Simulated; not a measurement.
AlN, AlP, AlAs: one prototype (4H polytype), with N, P, As on the same site. Each was relaxed with r2SCAN, and the gaps are read on those cells (d direct, i indirect). The cells were built from prototypes, so some may not be known phases; spin polarisation is off.

(1) Order them by the HSE06 gap, smallest first (an overlap counts as negative).
A. AlN
B. AlAs
C. AlP

(2) And by the lattice length a, shortest first.
A. AlN
B. AlAs
C. AlP

(3) And by the mean ε∞ (r2SCAN), smallest first.
A. AlN
B. AlP
C. AlAs

Results:

(1) B (2.30 eV), C (2.60 eV), A (5.31 eV).

(2) A (3.097 Å), C (3.870 Å), B (4.011 Å).

(3) A (4.2), B (7.4), C (8.2).

The runs are scalar-relativistic, without spin-orbit coupling.

The meshes of the hybrids are coarse, so their gaps aren't converged to the digits shown.

For a response run the program warns that the ground state's bands aren't all converged, so ε∞ carries an extra error.

Run times: 22 timed runs behind this (inputs of 8 atoms) took 4.9 to 97 s of wall time each (median 33 s), on 2 to 4 threads of AMD EPYC 7R13 (Zen 3) or Arm Neoverse V1, plus one NVIDIA H100 GPU for 6 of the runs. The hosts were shared, so the times are rough. The program was a development build.
